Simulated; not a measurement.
All numbers below come from DFT PBE, scalar-relativistic, plane waves, PAW. Settings: cutoff 420 eV, Γ-centred meshes spaced at most about 0.3 Å⁻¹, and about 0.25 Å⁻¹ or finer for metals (2π included), Gaussian smearing. Spin is collinear.

These are static total energies at zero pressure.

Two forms of NiGe2O5 were relaxed alike.

A. (parallel moments up to 0.9 μB)

```
CELL_PARAMETERS angstrom
3.82310 0.00000 0.00000
0.00000 3.82310 0.00000
0.00000 0.00000 7.10625
ATOMIC_POSITIONS crystal
Ge 0.00000 0.00000 0.00000
Ge 0.00000 0.00000 0.50000
Ni 0.50000 0.50000 0.50000
O 0.00000 0.00000 0.76048
O 0.00000 0.00000 0.23952
O 0.50000 0.00000 0.50000
O 0.00000 0.50000 0.50000
O 0.50000 0.50000 0.00000
```

B. (parallel moments up to 1.2 μB)

```
CELL_PARAMETERS angstrom
6.59500 0.00000 0.00000
0.00000 6.59500 0.00000
0.00000 0.00000 3.23626
ATOMIC_POSITIONS crystal
Ge 0.00000 0.50000 0.50000
Ge 0.50000 0.00000 0.50000
Ni 0.50000 0.50000 0.00000
O 0.18014 0.50000 0.00000
O 0.81986 0.50000 0.00000
O 0.50000 0.18014 0.00000
O 0.50000 0.81986 0.00000
O 0.50000 0.50000 0.50000
```

Problem. Which is lower in energy, and by how much?

Solution. B is lower, by 29 meV/atom. A has space group P4/mmm (No. 123), 13.0 Å³/atom and no gap on its mesh; B has space group P4/mmm (No. 123), 17.6 Å³/atom and no gap. Counting O atoms around Ge and Ni (those within 1.25 times the shortest such distance or 1.15 times the sum of covalent radii; a plus sign parts nearer from farther groups; a slash parts the counts of unlike sites), A has Ni 4, Ge 2/6 and B has Ni 2+4, Ge 4. The lower one is the more open, so pressure narrows the difference. In A, around Ge on its first site lie 2 O at 1.70 Å and 4 O at 2.70 Å; around Ni lie 4 O at 1.91 Å; O on a site of symmetry 4mm is surrounded by 1 Ge at 1.70 Å and 1 Ge at 1.85 Å; 3 more sites not described. In B, Ge is surrounded by 4 O at 2.01 Å; Ni is surrounded by 2 O at 1.62 Å and 4 O at 2.11 Å; O on a site of symmetry m2m has 2 Ge at 2.01 Å and 1 Ni at 2.11 Å; 1 more site not described. Both come from invented guesses. The lowest form computed isn't among them: it has space group R-3m (No. 166), 12.6 Å³/atom and lies 224 meV/atom below the best shown.

The k mesh leaves some 4 meV/atom of noise in the energy of each metallic cell. In such compounds of Ni a zero gap at this level may well be an artefact, since no Hubbard U is applied. The magnetic state reached may not be the lowest. Cells relaxed within their symmetry can be saddle points. Some types were kept out of the candidates beforehand, so the set may lack a known form.

B's advantage over A exceeds the mesh noise, but it ranks two poorly bonded frameworks rather than two plausible germanates. In A, the oxygen at the centre of the Ge square net has no cation nearer than 2.70 Å, far beyond a normal Ge–O bond, while the Ge in that net keeps only two short, collinear bonds. B connects all its oxygens, but at the price of an extremely short Ni–O contact of 1.62 Å and stretched Ge–O bonds of 2.01 Å in a planar arrangement. Ge(IV), with its filled d shell, has no ligand-field reason to favour that over a tetrahedron or octahedron. B's lower energy therefore probably reflects the cost of A's nearly unbound oxide ion, whose high-lying 2p states may also contribute to A's missing gap.

The R-3m form is both much lower in energy and denser than either, so moderate compression should favour it further. Pressure could reverse the order of A and B, but that offers no route to making either the ground state.
